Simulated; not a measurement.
Computed with DFT PBE, scalar-relativistic, plane waves, PAW, and for the lanthanide a 4f-in-core norm-conserving potential. All cells share a 630 eV cutoff and Γ-centred k meshes spaced at most about 0.3 Å⁻¹ (about 0.25 or finer for metals, 2π included). No spin polarisation.

All energies are static (0 K, no zero-point motion).

Question: Which of these relaxed structures of DyMgSb3 is the lowest in energy?
A.

```
Dy Mg Sb
1.0
     5.33045    0.00000    0.00000
     0.00000    5.33045    0.00000
     0.00000    0.00000    5.33045
Dy Mg Sb
1 1 3
Direct
  0.00000 0.00000 0.00000
  0.50000 0.50000 0.50000
  0.50000 0.50000 0.00000
  0.00000 0.50000 0.50000
  0.50000 0.00000 0.50000
```

B.

```
Dy Mg Sb
1.0
     5.74406    0.00000    0.00000
     0.00000    5.74406    0.00000
     0.00000    0.00000    5.74406
Dy Mg Sb
1 1 3
Direct
  0.50000 0.50000 0.50000
  0.00000 0.00000 0.00000
  0.00000 0.50000 0.50000
  0.50000 0.50000 0.00000
  0.50000 0.00000 0.50000
```

Answer: A. The other, B, lies 104 meV/atom higher. Forms: A cubic perovskite type, Pm-3m; B cubic perovskite type, Pm-3m. Counting Sb atoms around Dy and Mg (those within 1.25 times the shortest such distance or 1.15 times the sum of covalent radii; the shortest distance is added where it is long for a bond): A has Dy 12, Mg 6; B has Dy 6, Mg 12 from 4.1 Å. Both come from invented guesses. The lowest form computed isn't among them: it has space group Pmmm (No. 47), 29.0 Å³/atom and lies 0.52 eV/atom below the best shown. Even the lowest of the cells shown lies +0.19 eV/atom against the elements.

Spin–orbit coupling, which can matter for Sb, is left out. Cells relaxed within their symmetry can be saddle points. Some types were kept out of the candidates beforehand, so the set may lack a known form.

The lanthanide is trivalent by construction, without f bands, f moments or other valences. The reference runs of the other elements, and any phases without the lanthanide, used 420 eV, which shifts energies against them by under 10 meV/atom. The lanthanide's reference is the lowest of its hcp, dhcp and fcc cells.
